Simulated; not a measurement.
Theory: DFT PBE, scalar-relativistic, plane waves, PAW. Settings: cutoff 420 eV, Γ-centred meshes spaced at most about 0.3 Å⁻¹, and about 0.25 Å⁻¹ or finer for metals (2π included), Gaussian smearing. No spin polarisation.

Each guess is relaxed in cell and atoms at zero pressure, on a coarse mesh first where it starts far from rest and then on a converged one. The steps can't lower the symmetry of the start, but it can rise. Energies are static (0 K, no zero-point motion).

Two unrelaxed guesses for HfSi3:

A.

Space group P4/mmm (No. 123). a = 3.925 Å, b = 3.925 Å, c = 4.153 Å, α = 90.00°, β = 90.00°, γ = 90.00°
| atom | site | symmetry | x | y | z |
| --- | --- | --- | --- | --- | --- |
| Hf | 1d | 4/mmm | 0.5000 | 0.5000 | 0.5000 |
| Si | 2e | mmm. | 0.0000 | 0.5000 | 0.5000 |
| Si | 1c | 4/mmm | 0.5000 | 0.5000 | 0.0000 |

B.

Space group Cmmm (No. 65). a = 3.054 Å, b = 4.346 Å, c = 8.710 Å, α = 90.00°, β = 90.00°, γ = 90.00°
```json
{"atom": "Hf", "site": "2a", "symmetry": "mmm", "x": "0.0000", "y": "0.0000", "z": "0.0000"}
{"atom": "Si", "site": "4l", "symmetry": "mm2", "x": "0.5000", "y": "0.0000", "z": "0.7504"}
{"atom": "Si", "site": "2d", "symmetry": "mmm", "x": "0.0000", "y": "0.0000", "z": "0.5000"}
```

Task: Which guess leads to the lower structure, and by how much?

Result: B ends lower, by 0.90 eV/atom. A: P4/mmm at 16.0 Å³/atom → Pm-3m (ReO3 type) at 32.9 Å³/atom; B: Cmmm at 14.5 Å³/atom → Cmmm at 16.2 Å³/atom. Counting Si atoms around Hf (those within 1.25 times the shortest such distance or 1.15 times the sum of covalent radii, 1.27 where that leaves under three; a plus sign parts nearer from farther groups), the end of A has Hf 6 and the end of B has Hf 4+4. End of A. Conventional cell: a = 5.085 Å. Around Hf lie 6 Si at 2.54 Å; Si has 2 Hf at 2.54 Å. End of B. Conventional cell: a = 3.651 Å, b = 4.491 Å, c = 7.897 Å. Hf is surrounded by 4 Si at 2.74 Å, 4 Hf at 2.89 Å and 4 Si at 3.03 Å; Si on a site of symmetry mm2 is surrounded by 2 Si at 2.64 Å, 2 Hf at 2.74 Å, 6 Si at 2.89–2.95 Å and 2 Hf at 3.03 Å; Si on a site of symmetry mmm is surrounded by 4 Si at 2.64 Å and 8 Si at 2.89–2.95 Å.

Ends held by symmetry can be saddle points. Neither end is the lowest form computed: that has the TiAl3 (D0_22) type, space group I4/mmm (No. 139) and lies 213 meV/atom below the better end. Even the lowest of the cells shown lies +0.10 eV/atom against the elements. Spin–orbit coupling, which can matter for Hf, is left out. Some structure types and database cells were kept out of the candidates from the start, so a known form may be missing.
